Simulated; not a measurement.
# CoN: the cost of one run

Method: DFT PBEsol, scalar-relativistic, plane waves, PAW.

## (1) The structure to begin with

It takes space group F-43m (No. 216, cubic). Conventional cell: a = 4.220 Å, b = 4.220 Å, c = 4.220 Å, α = 90.00°, β = 90.00°, γ = 90.00°. Co (site symmetry -43m) is surrounded by 4 N at 1.83 Å. Around N (site symmetry -43m) lie 4 Co at 1.83 Å.

Coordinates:

```cif
data_structure
_symmetry_space_group_name_H-M 'P 1'
_symmetry_Int_Tables_number 1
_cell_length_a 2.9841
_cell_length_b 2.9841
_cell_length_c 2.9841
_cell_angle_alpha 60.000
_cell_angle_beta 60.000
_cell_angle_gamma 60.000
_cell_volume 18.79
loop_
_atom_site_label
_atom_site_type_symbol
_atom_site_fract_x
_atom_site_fract_y
_atom_site_fract_z
_atom_site_occupancy
Co1 Co 0.00000 0.00000 0.00000 1
N1 N 0.25000 0.25000 0.25000 1
```

Source of the structure: the Materials Project (structure only).

## (2) Quick check of gap, pressure and forces

The input, input.yaml:

```yaml
crystal:
  lattice:
    - [0.0, 2.1100633654, 2.1100633654]
    - [2.1100633654, 0.0, 2.1100633654]
    - [2.1100633654, 2.1100633654, 0.0]
  atoms:
    - { symbol: Co, position: [0.0, 0.0, 0.0], spin: 3.0 }
    - { symbol: "N", position: [0.25, 0.25, 0.25] }
basis:
  ecutwfc: 420
kpoints:
  mp_grid: { grid: [8, 8, 8] }
hamiltonian:
  xc: pbesol
scf:
  occupations: { method: gaussian, width: 0.1 }
  lower_state_search: "off"
output:
  forces: true
  stress: true
  eigenvalues: true
  populations: true
magnetization:
  spin_polarized: true
```

Run with:

```bash
$ dft run input.yaml --threads 1 --pin off --max-ram 1228MiB --backend cpu --events-out ev --progress --plain --runs-dir out
```

Q: Estimate wall time and peak memory on 1 thread of an Arm CPU, shared host.

About 4.8 s, with a peak of 0.27 GiB.
